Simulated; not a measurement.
## A relaxed cell of K2HBr6 against its rivals

Atoms and cell were relaxed at zero pressure (-9.4 % in volume from the start). The relaxed cell:

```xyz
9
Lattice="0.0000 5.0112 5.0112 5.0112 0.0000 5.0112 5.0112 5.0112 0.0000" Properties=species:S:1:pos:R:3 pbc="T T T"
K     2.5056    2.5056    2.5056
K     7.5168    7.5168    7.5168
Br    2.4525    5.0112    5.0112
Br    5.0112    2.4525    5.0112
Br    7.5699    5.0112    5.0112
Br    5.0112    7.5699    5.0112
Br    5.0112    5.0112    2.4525
Br    5.0112    5.0112    7.5699
H     0.0000    0.0000    0.0000
```

Space group Fm-3m (No. 225); conventional cell a = 10.022 Å, b = 10.022 Å, c = 10.022 Å, α = 90.00°, β = 90.00°, γ = 90.00°.

All energies were calculated with an electronic-structure code (PBE; 420 eV; 6×6×6 Γ-centred mesh; fermi-dirac occupations of width 0.039 eV). Spin: none; no U, no spin-orbit coupling.

Where does it lie against the elements?

-0.354 eV an atom at 0 K against the elements' lowest computed crystals and the free molecules of gases, with no empirical correction.

Is it stable against splitting into other phases?

Among the phases that we computed and relaxed alike, the lowest mixture with other formulas is 33 % Br + 22 % HBr + 44 % KBr (shares of atoms). The cell lies 489 meV an atom above it, so it would gain by splitting into them.

The start was: a known structure type with other elements put in, at an estimated volume. An invented cell need not be a known compound.

Caveats: an odd electron count without spin, so a state with a moment may lie lower; differences under 20 meV an atom lie within the error of meshes and cutoff; the relaxation keeps the start's symmetry, so a distorted cell may lie lower; a metal without spin among anions, where moments or a distortion may lower the energy; zero-point energy is left out, some tens of meV an atom in hydrides, and rivals outside our set may lie lower.

The run behind this (9 atoms in its input) needed 30 s on 2 threads of AMD EPYC 9R14 (Zen 4), with a peak memory of 0.67 GiB. Launch command: `dft run input.yaml --threads 2 --pin off --max-ram 2560MiB --backend cpu --events-out ev --progress --plain --runs-dir out`. The host was shared with other jobs. The program was a development build.
